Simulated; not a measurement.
Method: DFT PBE, scalar-relativistic, plane waves, PAW. All cells share a 420 eV cutoff and Γ-centred k meshes spaced at most about 0.3 Å⁻¹ (2π included). No spin polarisation.

Temperature and zero-point effects are left out.

Two relaxed structures of Al₅BN₆:

1. Space group Pmmm (No. 47), orthorhombic, a = 2.806 Å, b = 4.041 Å, c = 8.447 Å. Al on a site of symmetry mm2 is surrounded by 6 N at 2.02–2.07 Å; Al on a site of symmetry mmm has 6 N at 2.00–2.02 Å; around Al on a second site of symmetry mm2 lie 6 N at 1.94–2.02 Å; B has 4 N at 1.89 Å and 2 N at 2.02 Å; around N on a site of symmetry mm2 lie 6 Al at 2.00–2.02 Å; 3 more sites not described.

2. Space group P-3m1 (No. 164), trigonal, a = 2.822 Å, c = 13.804 Å. Al on a site of symmetry -3m has 6 N at 2.01 Å; around Al on a site of symmetry 3m lie 6 N at 2.01 Å; Al on a second site of symmetry 3m is surrounded by 6 N at 2.01–2.02 Å; B is surrounded by 6 N at 1.91 Å; N on its first site is surrounded by 6 Al at 2.01 Å; 2 more sites not described.

Question: Which arrangement of the elements on these sites is preferred, and by what margin?

Answer: Cell 2 is lower, by 4 meV/atom. The two share one framework of sites and differ in which element sits where. Cell 1 has Al and B ordered on rock salt sites, space group Pmmm (No. 47), 8.0 Å³/atom and a gap of 2.16 eV on its mesh; cell 2 has Al and B ordered on rock salt sites, space group P-3m1 (No. 164), 7.9 Å³/atom and a gap of 2.75 eV. Counting B or N atoms around Al (for each partner element, those within 1.25 times its shortest distance or 1.15 times the sum of covalent radii, where it is the nearest in units of that sum or under 1.3), cell 1 and cell 2 both have Al 6. Both come from invented guesses. The lowest form computed isn't among them: it has space group P-6m2 (No. 187), 9.5 Å³/atom and lies 100 meV/atom below the best shown.

Kohn–Sham gaps at this level usually fall short of measured ones. Cells relaxed within their symmetry can be saddle points.
